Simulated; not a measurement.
This input for BaO (rocksalt structure) was spoiled on purpose:

```yaml
crystal:
  lattice:
    - [0.0, 2.7868222438, 2.7868222438]
    - [2.7868222438, 0.0, 2.7868222438]
    - [2.7868222438, 2.7868222438, 0.0]
  atoms:
    - { symbol: Ba, position: [0.5, 0.5, 0.5] }
    - { symbol: O, position: [0.0, 0.0, 0.0] }
basis:
  ecutwfc: "50 eV"
  ecutrho_ratio: 4
kpoints:
  mp_grid: { grid: [10, 10, 10] }
hamiltonian:
  xc: pbe
scf:
  occupations: { method: gaussian, width: 0.05 }
  max_iter: 80
output:
  forces: true
  stress: true
```

Launched as:
```sh
dft run input.yaml --threads 4 --pin off --max-ram 7168MiB --backend cpu --events-out ev --progress --plain --runs-dir out
```

What the program printed:

```
Warning: basis.ecutwfc = 50 eV is below the records' recommended 420 eV, and the density's cutoff is lower with it unless basis.ecutrho_ratio is high enough to keep the records' density cutoff: compare with a run at a higher cutoff
Warning: basis.ecutrho_ratio = 4 (ecutrho = 200 eV) is below the records' recommended 1680 eV
```

SCF trace (energy estimate counted from the last row):
```tsv
iteration	ΔE (eV)	density residual (eV)
1	-64.748	1.14e2
2	-0.050	2.13e-1
3	-0.030	6.52e-3
4	-0.034	1.36e-4
5	-0.034	2.68e-6
6	0.000	5.36e-7
7	0.000	1.76e-7
8	0.000	1.41e-10
```

```
SCF 1 converged in 8 iterations: F = -6383.679723 eV  dr2 = 1.41e-10
SCF converged after 8 iterations
Free energy (F): -6383.679723 eV
E sigma→0 (E₀):  -6383.679723 eV
Fermi energy:    11.695239 eV
--- Forces (eV/Å), atoms counted from 1 ---
  atom   1  Ba     0.00000000     0.00000000     0.00000000
  atom   2  O      0.00000000     0.00000000     0.00000000
--- Stress (GPa, compression-positive) ---
      -20.124036       0.000000       0.000000
        0.000000     -20.124036       0.000000
        0.000000       0.000000     -20.124036
  P = ⅓ Tr σ = -20.1240 GPa (-201.240 kbar)
```

Question: What is wrong with it?

Answer: A cutoff far too low. Against the sound input: basis.ecutwfc: 420 → "50 eV" (the cap on iterations is only a precaution).

The run converged all the same; its pressure of -20 GPa shows the fault against the sound run's. Its energy lies 67933 meV/atom from the sound one. It ran for 0.2 s on 4 threads of Arm Neoverse V2, with other jobs on the host, peak memory 0.21 GiB. The run before the change (PBE, 420 eV, 10×10×10 mesh) gave:

```tsv
run	P (GPa)	gap on the mesh (eV)	cell moment (μB)	largest force component (eV/Å)
sound	0.0	2.10	–	0.000
spoiled	-20.1	0.96	–	0.000
```

The compound is reported in the structure type of the start.

Of that run: Semilocal functionals underestimate band gaps, commonly by a third or more.
